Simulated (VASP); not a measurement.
# AlGa3N2 (P-3m1) in VASP: further runs

The runs below take AlGa3N2 through relaxation of cell and atoms, with PBE.

All numbers are computed with VASP 6.6.1; they aren't measurements. Logs are shortened: lines on timing, memory, paths and dates and some standing lists are left out, and cuts for length are marked.

## Step 1: The crystal as given

Symmetry: P-3m1, No. 164, trigonal system. Conventional cell: a = 5.147 Å, b = 5.147 Å, c = 4.223 Å, α = 90.00°, β = 90.00°, γ = 120.00°. Al (site symmetry -3m) is surrounded by 6 N at 3.10 Å and 12 Ga at 3.33 Å. Around Ga (site symmetry 2/m) lie 2 N at 1.93 Å. N (site symmetry 3m) has 3 Ga at 1.93 Å as nearest neighbours.

The cell was built by a generator and needn't be a form met in nature.

## Step 2: Relaxation of cell and atoms, PBE

INCAR

```
SYSTEM = AlGa3N2
ALGO     = Fast           ! electronic algorithm
EDIFF    = 1E-4           ! SCF threshold, eV
EDIFFG   = -0.08          ! ionic threshold
ENCUT    = 520            ! plane-wave cutoff, eV
GGA      = PE             ! functional
IBRION   = 2              ! ionic algorithm
ISIF     = 3              ! what is computed and relaxed
ISMEAR   = 0              ! smearing method
KPAR     = 2            
LASPH    = .TRUE.         ! aspherical terms in the spheres
LCHARG   = .FALSE.        ! write CHGCAR
LREAL    = .FALSE.        ! projectors in reciprocal space
LWAVE    = .FALSE.        ! write WAVECAR
NELM     = 60             ! most SCF steps
NSW      = 24             ! ionic steps
PREC     = Normal         ! precision mode
SIGMA    = 0.15           ! smearing width, eV
```

KPOINTS

```
k-points
0
G
  3 3 3
  0 0 0
```

POSCAR

```
AlGa3N2
1.0
    5.1470462900      0.0000000000      0.0000000000
   -2.5735231400      4.4574728400      0.0000000000
    0.0000000000      0.0000000000      4.2227056100
Al Ga N
1 3 2
Direct
    0.0000000000      0.0000000000      0.5000000000
    0.5000000000      0.0000000000      0.0000000000
    0.0000000000      0.5000000000      0.0000000000
    0.5000000000      0.5000000000      0.0000000000
    0.6666666700      0.3333333300      0.2930000100
    0.3333333300      0.6666666700      0.7069999900
```

Potentials or basis: VASP PAW PBE potentials, release 64 (Al, Ga_d, N).

The run is started by

```bash
$ cat potpaw_PBE.64/Al/POTCAR potpaw_PBE.64/Ga_d/POTCAR potpaw_PBE.64/N/POTCAR > POTCAR
$ mpirun -np 2 vasp_std > vasp.out
```

OUTCAR:

```text
SYSTEM = AlGa3N2
   EDIFF = 1E-4
   EDIFFG = -0.08
   ENCUT = 520
   GGA = PE
   IBRION = 2
   ISIF = 3
   ISMEAR = 0
   LASPH = .TRUE.
   LREAL = .FALSE.
   NELM = 60
   NSW = 24
   PREC = Normal

 ion  position               nearest neighbor table
   1  0.000  0.000  0.500-
   2  0.500  0.000  0.000-   5 1.93   6 1.93   4 2.57   4 2.57   3 2.57   3 2.57
   3  0.000  0.500  0.000-   5 1.93   6 1.93   4 2.57   4 2.57   2 2.57   2 2.57
   4  0.500  0.500  0.000-   5 1.93   6 1.93   2 2.57   2 2.57   3 2.57   3 2.57
   5  0.667  0.333  0.293-   2 1.93   3 1.93   4 1.93
   6  0.333  0.667  0.707-   2 1.93   3 1.93   4 1.93

  LATTYP: Found a hexagonal cell.
 ALAT       =     5.1470462900
 C/A-ratio  =     0.8204133734

  Lattice vectors:

 A1 = (   5.1470462900,   0.0000000000,   0.0000000000)
 A2 = (  -2.5735231400,   4.4574728400,   0.0000000000)
 A3 = (   0.0000000000,   0.0000000000,   4.2227056100)

Analysis of symmetry for initial positions (statically):
=====================================================================
 Subroutine PRICEL returns:
 Original cell was already a primitive cell.

 Routine SETGRP: Setting up the symmetry group for a
 hexagonal supercell.

 Subroutine GETGRP returns: Found 12 space group operations
 (whereof 12 operations were pure point group operations)
 out of a pool of 24 trial point group operations.

The static configuration has the point symmetry D_3d.

Analysis of symmetry for dynamics (positions and initial velocities):
=====================================================================
 Subroutine PRICEL returns:
 Original cell was already a primitive cell.

 Routine SETGRP: Setting up the symmetry group for a
 hexagonal supercell.

 Subroutine GETGRP returns: Found 12 space group operations
 (whereof 12 operations were pure point group operations)
 out of a pool of 24 trial point group operations.

The dynamic configuration has the point symmetry D_3d.

 Subroutine INISYM returns: Found 12 space group operations
 (whereof 12 operations are pure point group operations),
 and found     1 'primitive' translations

----------------------------------------------------------------------------------------

                                     Primitive cell

  volume of cell :      96.8808

  direct lattice vectors                    reciprocal lattice vectors
     5.147046290  0.000000000  0.000000000     0.194286187  0.112171182  0.000000000
    -2.573523140  4.457472840  0.000000000     0.000000000  0.224342365  0.000000000
     0.000000000  0.000000000  4.222705610     0.000000000  0.000000000  0.236814993

  length of vectors
     5.147046290  5.147046286  4.222705610     0.224342365  0.224342365  0.236814993

  position of ions in fractional coordinates (direct lattice)
     0.000000000  0.000000000  0.500000000
     0.500000000  0.000000000  0.000000000
     0.000000000  0.500000000  0.000000000
     0.500000000  0.500000000  0.000000000
     0.666666670  0.333333330  0.293000010
     0.333333330  0.666666670  0.706999990

  ion indices of the primitive-cell ions
   primitive index   ion index
                 1           1
                 2           2
                 3           3
                 4           4
                 5           5
                 6           6

----------------------------------------------------------------------------------------

 KPOINTS: k-points

Automatic generation of k-mesh.
 Grid dimensions read from file:
 generate k-points for:    3    3    3

 Generating k-lattice:

  Cartesian coordinates                     Fractional coordinates (reciprocal lattice)
     0.064762062  0.037390394  0.000000000     0.333333333 -0.000000000  0.000000000
     0.000000000  0.074780788  0.000000000     0.000000000  0.333333333  0.000000000
     0.000000000  0.000000000  0.078938331     0.000000000  0.000000000  0.333333333

  Length of vectors
     0.074780788  0.074780788  0.078938331

  Shift w.r.t. Gamma in fractional coordinates (k-lattice)
     0.000000000  0.000000000  0.000000000

 Subroutine IBZKPT returns following result:
 ===========================================

 Found      7 irreducible k-points:

 Following reciprocal coordinates:
            Coordinates               Weight
  0.000000  0.000000  0.000000      1.000000
  0.333333  0.000000  0.000000      6.000000
  0.333333  0.333333  0.000000      2.000000
  0.000000  0.000000  0.333333      2.000000
  0.333333  0.000000  0.333333      6.000000
  0.000000  0.333333  0.333333      6.000000
  0.333333  0.333333  0.333333      4.000000
   k-points           NKPTS =      7   k-points in BZ     NKDIM =      7   number of bands    NBANDS=     31
   number of dos      NEDOS =    301   number of ions     NIONS =      6
   total plane-waves  NPLWV =  21600
   dimension x,y,z NGX =    30 NGY =   30 NGZ =   24
   dimension x,y,z NGXF=    60 NGYF=   60 NGZF=   48
   ions per type =               1   3   2
   NGX,Y,Z   is equivalent  to a cutoff of   9.69,  9.69,  9.45 a.u.
   NGXF,Y,Z  is equivalent  to a cutoff of  19.38, 19.38, 18.90 a.u.
 SYSTEM =  AlGa3N2
   PREC   = normal    normal or accurate (medium, high low for compatibility)
   ISTART =      0    job   : 0-new  1-cont  2-samecut
   ICHARG =      2    charge: 1-file 2-atom 10-const
   ISPIN  =      1    spin polarized calculation?
   LNONCOLLINEAR =      F non collinear calculations
   LSORBIT =      F    spin-orbit coupling
   LASPH  =      T    aspherical Exc in radial PAW
   ENCUT  =  520.0 eV  38.22 Ry    6.18 a.u.   9.57  9.57  7.85*2*pi/ulx,y,z
   NELM   =     60;   NELMIN=  2; NELMDL= -5     # of ELM steps
   EDIFF  = 0.1E-03   stopping-criterion for ELM
   LREAL  =      F    real-space projection
   EDIFFG = -.8E-01   stopping-criterion for IOM
   NSW    =     24    number of steps for IOM
   IBRION =      2    ionic relax: 0-MD 1-quasi-New 2-CG
   NFREE  =      1    steps in history (QN), initial steepest desc. (CG)
   ISIF   =      3    stress and relaxation
   ISYM   =      2    0-nonsym 1-usesym 2-fastsym
   POTIM  = 0.5000    time-step for ionic-motion
   TEBEG  =    0.0;   TEEND  =   0.0 temperature during run
   PSTRESS=    0.0 pullay stress
   NELECT =      52.0000    total number of electrons
   NUPDOWN=      -1.0000    fix difference up-down
   EMIN   =  10.00;   EMAX   =-10.00  energy-range for DOS
   EFERMI =   0.00;   METHOD = LEGACY
   ISMEAR =     0;   SIGMA  =   0.15  broadening in eV -4-tet -1-fermi 0-gaus
   EFERMI_NEDOS =   21; number of points for ismear=-14 and -15
   IALGO  =     68    algorithm
   IMIX   =      4    mixing-type and parameters
     AMIX     =   0.40;   BMIX     =  1.00
     AMIX_MAG =   1.60;   BMIX_MAG =  1.00
  volume/ion in A,a.u.               =      16.15       108.96
  Fermi-wavevector in a.u.,A,eV,Ry     =   1.330444  2.514175 24.083434  1.770082
  Thomas-Fermi vector in A             =   2.459531
   LORBIT       =      0    0 simple, 1 ext, 2 COOP (PROOUT), +10 PAW based schemes
   GGA     = PE    functional components
   LHFCALC =     F    Hartree Fock is set to
   AEXX    =    0.0000 exact exchange contribution
   IVDW    =     0    specifies the selected vdW correction
   LEPSILON=     F    determine dielectric tensor
   LRPA    =     F    only Hartree local field effects (RPA)
 conjugate gradient relaxation of ions
 non-spin polarized calculation
 RMM-DIIS sequential band-by-band and
 Gauss-broadening in eV      SIGMA  =   0.15
  energy-cutoff  :      520.00
  volume of cell :       96.88
 maximum number of plane-waves:      2667
   NGX = 19   NGY = 19   NGZ = 15

--------------------------------------- Ionic step        1  -------------------------------------------

 number of electron      51.9999881 magnetization

 Free energy of the ion-electron system (eV)
  ---------------------------------------------------
  ext. energy  EPLUGINS =         0.00000000
  ---------------------------------------------------
  free energy    TOTEN  =       -23.50653167 eV

  energy without entropy =      -23.46996635  energy(sigma->0) =      -23.48824901

------------------------ aborting loop because EDIFF is reached ----------------------------------------

  FORCE on cell =-STRESS in cart. coord.  units (eV):
  Direction    XX          YY          ZZ          XY          YZ          ZX
  --------------------------------------------------------------------------------------
  -------------------------------------------------------------------------------------
  Total        7.9896651      7.9896651     -3.4600897      0.0000000      0.0000000      0.0000000
  in kB      132.1300425    132.1300424    -57.2216466      0.0000001      0.0000000      0.0000000
  external PRESSURE =      69.0128128 kB  Pullay stress =       0.0000000 kB
[... 25 lines left out ...]
  energy  without entropy=      -23.4699663451  energy(sigma->0) =      -23.48824901

--------------------------------------- Ionic step        2  -------------------------------------------

 number of electron      51.9999989 magnetization

 E-fermi :   4.4330     XC(G=0):  -9.9907

 val. band max:        4.0476983916   @ k =   0.3333   0.3333   0.3333
 cond. band min:       4.4381266522   @ k =   0.0000   0.0000   0.0000
 fundamental gap:      0.3904282606
 Fermi energy:         4.4329691037

 k-point     1 :       0.0000    0.0000    0.0000
  band No.  band energies     occupation
      1     -12.8006      2.00000
      2     -11.2055      2.00000
      3     -11.2055      2.00000
      4     -11.2029      2.00000
      5     -11.0505      2.00000
      6     -11.0296      2.00000
[... 264 lines left out ...]
  energy  without entropy=      -24.0821512549  energy(sigma->0) =      -24.10147747

--------------------------------------- Ionic step        3  -------------------------------------------

 number of electron      51.9999895 magnetization

 E-fermi :   4.2873     XC(G=0):  -9.9254

 val. band max:        4.2399804574   @ k =   0.0000   0.0000   0.0000
 cond. band min:       4.3054686277   @ k =   0.3333   0.0000   0.3333
 fundamental gap:      0.0654881702
 Fermi energy:         4.2873219242

 k-point     1 :       0.0000    0.0000    0.0000
  band No.  band energies     occupation
      1     -12.8046      2.00000
      2     -11.2971      2.00000
      3     -11.2971      2.00000
      4     -11.2898      2.00000
      5     -11.1574      2.00000
      6     -11.1346      2.00000
[... 260 lines left out ...]
  FREE ENERGIE OF THE ION-ELECTRON SYSTEM (eV)
  ---------------------------------------------------
  free  energy   TOTEN  =       -24.1354784469 eV

  energy  without entropy=      -24.0976097786  energy(sigma->0) =      -24.11654411

[... ionic steps 4 to 10 ...]

--------------------------------------- Ionic step       11  -------------------------------------------

 number of electron      52.0000057 magnetization

------------------------ aborting loop because EDIFF is reached ----------------------------------------

  FORCE on cell =-STRESS in cart. coord.  units (eV):
  Direction    XX          YY          ZZ          XY          YZ          ZX
  --------------------------------------------------------------------------------------
  -------------------------------------------------------------------------------------
  Total        0.1162860      0.1162860      0.4710257      0.0000000      0.0000000     -0.0000000
  in kB        1.9621966      1.9621966      7.9480318      0.0000000      0.0000000     -0.0000000
  external PRESSURE =       3.9574750 kB  Pullay stress =       0.0000000 kB
[... 65 lines left out ...]
  energy  without entropy=      -24.9429956558  energy(sigma->0) =      -24.97190873

--------------------------------------- Ionic step       13  -------------------------------------------

 number of electron      52.0000057 magnetization

 Free energy of the ion-electron system (eV)
  ---------------------------------------------------
  ext. energy  EPLUGINS =         0.00000000
  ---------------------------------------------------
  free energy    TOTEN  =       -25.00486870 eV

  energy without entropy =      -24.94458375  energy(sigma->0) =      -24.97472622

 E-fermi :   5.4616     XC(G=0): -10.5329

 val. band max:        5.3747917536   @ k =   0.3333   0.0000   0.3333
 cond. band min:       5.4647290434   @ k =   0.0000   0.3333   0.3333
 fundamental gap:      0.0899372898
 Fermi energy:         5.4616474073

 k-point     1 :       0.0000    0.0000    0.0000
  band No.  band energies     occupation
      1     -12.2634      2.00000
      2     -10.1144      2.00000
      3     -10.1144      2.00000
      4     -10.0921      2.00000
      5     -10.0396      2.00000
      6     -10.0154      2.00000
[... 260 lines left out ...]
  FREE ENERGIE OF THE ION-ELECTRON SYSTEM (eV)
  ---------------------------------------------------
  free  energy   TOTEN  =       -25.0048687027 eV

  energy  without entropy=      -24.9445837452  energy(sigma->0) =      -24.97472622

 reached required accuracy - stopping structural energy minimisation
```

It took 71 s on 2 MPI ranks of Intel Xeon Platinum 8488C (Sapphire Rapids), shared host; peak memory 0.16 GiB.

Results:

```
Free energy                            : -25.0049 eV
Relaxed volume                         : 15.94 Å³/atom
Relaxed cell                           : a = 5.920 Å, b = 5.920 Å, c = 3.151 Å, α = 90.00°, β = 90.00°, γ = 120.00°
Space group after relaxing (to 0.05 Å) : P-3m1 (No. 164)
Energy gained by relaxing              : 249.7 meV/atom
Ionic steps                            : 13
Pressure after relaxing                : -0.2 GPa
Largest force after relaxing           : 0.069 eV/Å
Band gap on the k mesh                 : none (metal or under the smearing width)
```

Forces on the atoms (eV/Å):
```
Al   0.000  0.000  0.000
Ga   0.000  0.000  0.000
Ga   0.000  0.000  0.000
Ga   0.000  0.000  0.000
N    0.000  0.000  0.069
N    0.000  0.000 -0.069
```

Stress tensor (GPa, compression positive):
```
-0.15  0.00  0.00
 0.00 -0.15  0.00
 0.00  0.00 -0.27
```

The path:
| step | energy change (eV) | largest force (eV/Å) | pressure (GPa) | volume (Å³) |
| --- | --- | --- | --- | --- |
| 1 | 0.0000 | 0.5068 | 6.90 | 96.88 |
| 2 | -0.6143 | 0.6018 | -3.37 | 106.68 |
| 3 | -0.6289 | 0.7395 | -4.60 | 108.38 |
| 4 | -0.9721 | 0.1588 | -2.51 | 104.27 |
| 5 | -1.2614 | 0.2251 | 0.02 | 99.61 |
| 6 | -1.3219 | 0.8145 | 6.21 | 88.86 |
| 7 | -1.4576 | 0.3581 | 2.67 | 93.98 |
| 8 | -1.4577 | 0.4182 | 3.27 | 93.38 |
| 9 | -1.4087 | 0.1455 | -2.77 | 97.05 |
| 10 | -1.4942 | 0.1634 | 0.64 | 94.89 |
| 11 | -1.4942 | 0.1664 | 0.40 | 94.95 |
| 12 | -1.4943 | 0.1546 | 0.56 | 94.92 |
| 13 | -1.4983 | 0.0686 | -0.19 | 95.64 |

Final structure:
```
CELL_PARAMETERS angstrom
5.92010 0.00000 0.00000
-2.96005 5.12696 0.00000
0.00000 0.00000 3.15093
ATOMIC_POSITIONS crystal
Al 0.00000 0.00000 0.50000
Ga 0.50000 0.00000 0.00000
Ga 0.00000 0.50000 0.00000
Ga 0.50000 0.50000 0.00000
N 0.66667 0.33333 0.28209
N 0.33333 0.66667 0.71791
```

Caveat: the k mesh is coarse (spacing up to 0.50 Å⁻¹), so the values aren't converged; the relaxation stopped at a loose force limit of 0.08 eV/Å, so its end isn't a converged minimum.

## Step 3: Relaxation of cell and atoms, PBE

This run uses another cell than the first one, of 15.54 Å³/atom, 0.962 times its volume.

INCAR is that of step 2.

KPOINTS

```
k-points
0
G
  4 4 2
  0 0 0
```

POSCAR

```
AlGa3N2
1.0
    3.8006599000      0.0000000000      0.0000000000
    0.0000000000      3.8006599000      0.0000000000
    0.0000000000      0.0000000000      6.4535603400
Al Ga N
1 3 2
Direct
    0.0000000000      0.0000000000      0.5000000000
    0.5000000000      0.5000000000      0.0000000000
    0.0000000000      0.0000000000      0.2361486700
    0.0000000000      0.0000000000      0.7638513300
    0.0000000000      0.5000000000      0.0000000000
    0.5000000000      0.0000000000      0.0000000000
```

Potentials or basis: VASP PAW PBE potentials, release 64 (Al, Ga_d, N).

The run is started by

```bash
$ cat potpaw_PBE.64/Al/POTCAR potpaw_PBE.64/Ga_d/POTCAR potpaw_PBE.64/N/POTCAR > POTCAR
$ mpirun -np 2 vasp_std > vasp.out
```

Wall time 2.6 min (2 MPI ranks of Intel Xeon Platinum 8488C (Sapphire Rapids), shared host); peak memory 0.17 GiB.

It converged, with:

```
Free energy                            : -25.4373 eV
Relaxed volume                         : 19.49 Å³/atom
Relaxed cell                           : a = 3.925 Å, b = 3.925 Å, c = 7.591 Å, α = 90.00°, β = 90.00°, γ = 90.00°
Space group after relaxing (to 0.05 Å) : P4/mmm (No. 123)
Energy gained by relaxing              : 1758.0 meV/atom
Ionic steps                            : 15
Pressure after relaxing                : 0.1 GPa
Largest force after relaxing           : 0.040 eV/Å
Band gap on the k mesh                 : none (metal or under the smearing width)
```

Forces on the atoms (eV/Å):
```
Al   0.000  0.000  0.000
Ga   0.000  0.000  0.000
Ga   0.000  0.000  0.040
Ga   0.000  0.000 -0.040
N    0.000  0.000  0.000
N    0.000  0.000  0.000
```

The path:
```tsv
step	energy change (eV)	largest force (eV/Å)	pressure (GPa)	volume (Å³)
1	0.0000	22.1628	41.57	93.22
2	28.3136	71.3935	43.38	149.50
3	3.2619	6.6777	24.74	110.88
4	-7.9978	1.0628	-12.49	166.05
5	-8.5544	0.8197	-10.95	160.39
6	-9.7355	0.0086	-7.64	142.11
7	-10.1603	2.3477	0.76	122.59
8	-10.2210	1.5287	-1.55	126.61
9	-10.2227	1.7310	-0.88	125.74
10	-10.2224	1.5956	-1.52	126.05
11	-10.3951	0.8388	-0.98	122.55
12	-10.4890	0.1504	-0.06	117.93
13	-10.5435	0.2630	0.25	116.41
14	-10.5439	0.2740	0.33	116.26
15	-10.5481	0.0397	0.14	116.96
```

Final structure:
```yaml
crystal:
  lattice:
    - [3.92536, 0.00000, 0.00000]
    - [0.00000, 3.92536, 0.00000]
    - [0.00000, 0.00000, 7.59084]
  atoms:
    - { symbol: Al, position: [0.00000, 0.00000, 0.50000] }
    - { symbol: Ga, position: [0.50000, 0.50000, 0.00000] }
    - { symbol: Ga, position: [0.00000, 0.00000, 0.16691] }
    - { symbol: Ga, position: [0.00000, 0.00000, 0.83309] }
    - { symbol: N, position: [0.00000, 0.50000, 0.00000] }
    - { symbol: N, position: [0.50000, 0.00000, 0.00000] }
```

Levels at points of the mesh, in eV from the Fermi level:
| k point | band 23 | band 24 | band 25 | band 26 | band 27 | band 28 | band 29 | band 30 |
| --- | --- | --- | --- | --- | --- | --- | --- | --- |
| (0.00, 0.00, 0.00) | -2.01 | -2.01 | -1.88 | -1.80 | -0.28 | 2.94 | 2.98 | 2.98 |
| (0.50, 0.00, 0.00) | -4.64 | -3.81 | -1.44 | -1.33 | 1.15 | 2.27 | 3.59 | 3.70 |
| (0.50, 0.50, 0.00) | -3.70 | -0.50 | -0.47 | -0.47 | -0.45 | 0.92 | 2.47 | 2.95 |
| (0.00, 0.00, 0.50) | -2.00 | -2.00 | -1.81 | -1.36 | 1.06 | 1.40 | 2.27 | 2.27 |
| (0.50, 0.00, 0.50) | -3.80 | -3.25 | -2.79 | -0.85 | 1.18 | 1.26 | 3.06 | 3.44 |
| (0.50, 0.50, 0.50) | -2.37 | -0.50 | -0.45 | -0.24 | 0.13 | 0.13 | 0.69 | 1.88 |

Caveat: the k mesh is coarse (spacing up to 0.49 Å⁻¹), so the values aren't converged; the volume moved by over 15 % at a fixed basis, so the end points are rough; the relaxation stopped at a loose force limit of 0.08 eV/Å, so its end isn't a converged minimum.
